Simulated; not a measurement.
Input deck for the program, then the block of the output on the nuclei.

The cell is an entry of the Crystallography Open Database (COD), its atoms then relaxed with PBE in this cell.

```yaml
crystal:
  lattice:
    - [-4.645, 4.645, 4.645]
    - [4.645, -4.645, 4.645]
    - [4.645, 4.645, -4.645]
  atoms:
    - { symbol: Ca, position: [0.4933884693, 0.4933884693, 0.4933884693] }
    - { symbol: Ca, position: [0.5066115307, 0.0, 0.0] }
    - { symbol: Ca, position: [0.0, 0.0, 0.5066115307] }
    - { symbol: Ca, position: [0.0, 0.5066115307, 0.0] }
    - { symbol: Al, position: [0.5, 0.25, 0.75] }
    - { symbol: Al, position: [0.75, 0.5, 0.25] }
    - { symbol: Al, position: [0.5, 0.75, 0.25] }
    - { symbol: Al, position: [0.25, 0.5, 0.75] }
    - { symbol: Al, position: [0.25, 0.75, 0.5] }
    - { symbol: Al, position: [0.75, 0.25, 0.5] }
    - { symbol: W, position: [0.0, 0.0, 0.0] }
    - { symbol: O, position: [0.601324752, 0.3033873624, 0.601324752] }
    - { symbol: O, position: [0.6966126376, 0.2979373896, 0.2979373896] }
    - { symbol: O, position: [0.7020626104, 0.0, 0.398675248] }
    - { symbol: O, position: [0.0, 0.398675248, 0.7020626104] }
    - { symbol: O, position: [0.398675248, 0.0, 0.7020626104] }
    - { symbol: O, position: [0.3033873624, 0.601324752, 0.601324752] }
    - { symbol: O, position: [0.2979373896, 0.6966126376, 0.2979373896] }
    - { symbol: O, position: [0.0, 0.7020626104, 0.398675248] }
    - { symbol: O, position: [0.601324752, 0.601324752, 0.3033873624] }
    - { symbol: O, position: [0.398675248, 0.7020626104, 0.0] }
    - { symbol: O, position: [0.7020626104, 0.398675248, 0.0] }
    - { symbol: O, position: [0.2979373896, 0.2979373896, 0.6966126376] }
    - { symbol: O, position: [0.7781081086, 0.7781081086, 0.7781081086] }
    - { symbol: O, position: [0.2218918914, 0.0, 0.0] }
    - { symbol: O, position: [0.0, 0.0, 0.2218918914] }
    - { symbol: O, position: [0.0, 0.2218918914, 0.0] }
kpoints:
  mp_grid: { grid: [4, 4, 4] }
scf:
  occupations: { method: fermi_dirac, width: 0.02 }
hamiltonian:
  xc: r2scan
  pseudopotentials: { kind: paw }
output:
  forces: true
  stress: true
  populations: true
  efg:
    quadrupole_moments_barn: { Ca: -0.0408, Al: 0.1466, O: -0.02558 }
    contact_densities: true
```

```sh
dft run input.yaml --threads 1 --pin off --max-ram 3072MiB --backend cpu --events-out ev --progress --plain --runs-dir out
```

Of the output, the block on the nuclei alone is shown; the set-up, the SCF iterations, energies, forces and stress are cut. One atom of each set with nearly equal values is shown.

```
--- PAW observables at the nuclei: V_zz in 10²¹ V/m², potentials from the cell's mean, atoms counted from 1 ---
  atom   1  Ca V_zz =    +4.409046   η = 0.0000   by run symmetry: allowed   C_q = -4.3497 MHz
            electrostatic potential = -2212.511675 V   contact ρ = 41203.757963 e/Å³
  atom   5  Al V_zz =    +0.992986   η = 0.0000   by run symmetry: allowed   C_q = +3.5199 MHz
            electrostatic potential = -1227.832056 V   contact ρ = 10062.373938 e/Å³
  atom  11  W  V_zz =    -0.000000   η = 0.0000   by run symmetry: forbidden
            electrostatic potential = -14797.494109 V   contact ρ = 8818158.864351 e/Å³
  atom  12  O  V_zz =    +2.607455   η = 0.3848   by run symmetry: allowed   C_q = -1.6128 MHz
            electrostatic potential = -621.197930 V   contact ρ = 2149.447821 e/Å³
  atom  24  O  V_zz =    +1.297980   η = 0.0000   by run symmetry: allowed   C_q = -0.8028 MHz
            electrostatic potential = -620.057241 V   contact ρ = 2153.524907 e/Å³
```

Hardware: 1 thread of Intel Xeon Platinum 8559C (Emerald Rapids) (x86_64; 48 cores open to the job, memory cap 3.0 GiB, no GPU), a shared host with a load of 0.4 a core. Wall time 47 s, CPU time 47 s, peak memory 1.6 GiB.

The largest force is 0.5 eV/Å, so the atoms aren't at the calculated equilibrium and relaxing them would move these values. Without spin–orbit coupling the gradients at and beside W can be off by some per cent, at some sites by more. With these PAW files V_zz is typically within 2 to 3 % of all-electron values, but misses above 10 % occur on Al. The database positions were far from equilibrium, so the relaxed structure may not be the compound's real one.
